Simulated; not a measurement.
A crystal relaxed with r2SCAN has space group P3m1 (No. 156) and a = 4.115 Å, c = 11.331 Å.

| atom | site | x | y | z |
| --- | --- | --- | --- | --- |
| Y | 1b | 0.3333 | 0.6667 | 0.9876 |
| La | 1b | 0.3333 | 0.6667 | 0.4873 |
| La | 1c | 0.6667 | 0.3333 | 0.2234 |
| La | 1c | 0.6667 | 0.3333 | 0.7460 |
| Xx | 1b | 0.3333 | 0.6667 | 0.1847 |
| Xx | 1b | 0.3333 | 0.6667 | 0.7092 |
| Xx | 1c | 0.6667 | 0.3333 | 0.4471 |
| Xx | 1c | 0.6667 | 0.3333 | 0.9647 |

With r2SCAN the valence top lies at H and the conduction bottom at Γ, 1.62 eV higher; the smallest vertical gap, at K, is 1.90 eV. HSE06 gives an indirect gap of 2.31 eV, from H to Γ; the least direct gap is 2.58 eV at K. Meshes: r2SCAN 12×12×2, HSE06 6×6×2. r2SCAN's ε∞ is 6.5 along x and y, 6.4 along z.

Q: Which element is Xx?
A. As
B. Sb
C. Bi
D. N

A: D. Xx is N: La3YN4, ordered on the wurtzite lattice (P3m1) with 8 atoms a cell. Y has 4 N at 2.23–2.39 Å; La has 4 N at 2.42–2.51 Å; La has 4 N at 2.42–2.54 Å; La has 4 N at 2.41–2.48 Å; N has 1 Y at 2.23 Å and 3 La at 2.42 Å; N has 4 La at 2.41–2.51 Å; N has 4 La at 2.42–2.54 Å; N has 3 Y at 2.39 Å and 1 La at 2.48 Å.

No spin polarisation and no zero-point or thermal motion; the cell was built from a prototype and may be hypothetical.

The runs are scalar-relativistic, without spin-orbit coupling.

The meshes of the hybrids are coarse, so their gaps aren't converged to the digits shown.

Run times: 7 timed runs behind this (inputs of 8 atoms) needed 7.1 s to 1.9 min of wall time each (median 25 s), on 4 threads of Intel Xeon 6975P-C (Granite Rapids). Of these: r2SCAN single point, 7.6 s; r2SCAN relaxation, 25 s; HSE06 single point, 99 s. Each time covers all that its run computed. The hosts were shared, and the program was a development build.
